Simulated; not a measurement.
The elements of this relaxed trial crystal are hidden behind letters.

```
lattice vectors (Å)
   3.1612    1.8251    1.9412
  -3.1612    1.8251    1.9412
   0.0000   -3.6502    1.9412
fractional positions
X 0.6128 0.6128 0.6128
Z 0.9280 0.9280 0.9280
Q 0.5227 0.0727 0.5227
Q 0.5227 0.5227 0.0727
Q 0.0727 0.5227 0.5227
```

The calculation used DFT PBE, scalar-relativistic, plane waves, PAW. Cutoff 420 eV, Γ-centred 6×6×6 mesh (5-atom cell), Gaussian smearing of 0.02 eV, no spin polarisation.

```
Space group                              : R3m (No. 160)
Conventional cell                        : a = 6.322 Å, c = 5.824 Å
Volume per atom                          : 13.44 Å³
Density                                  : 3.69 g/cm³
Energy over the elements                 : −2.734 eV/atom
Gap on the 6×6×6 mesh of the 5-atom cell : 3.09 eV
```

Energies are uncorrected and count from the elements' standard states at the same level.

Question: X is a d-block element of period 5, Z is an s-block element of period 1 and Q is a p-block element of period 2. Which elements are they?

Answer: X = Zr, Z = H, Q = F, so the formula is ZrHF3. Density times volume gives a mean mass of 3.69 × 13.44/1.6605 = 29.9 u per atom, and this set has 29.8 u. Around Zr lie 1 H at 1.84 Å and 6 F at 2.08–2.16 Å; H has 1 Zr at 1.84 Å and 3 F at 2.39 Å; F has 2 Zr at 2.08–2.16 Å and 1 H at 2.39 Å. Other sets within the hints have nearly the same mass, so mass alone doesn't settle it; this one was computed.

Kohn–Sham gaps at this level usually fall short of measured ones. A later test with randomly moved atoms came back to the same energy, though modes that don't fit the test's cell weren't probed.

Wall times with 5 atoms in the input, where recorded: PBE single point, 14 s; PBE cell relaxation (2 runs), 1.8 to 4.8 min each. They ran on one thread of Intel Xeon at 2.5 GHz (Skylake/Cascade Lake). Launch command: `dft run input.yaml --threads 1 --pin off --max-ram 2560MiB --backend cpu --events-out ev --progress --plain --runs-dir out`. Each time covers all that its run computed. The hosts were shared, so the times are rough. The program was a development build.
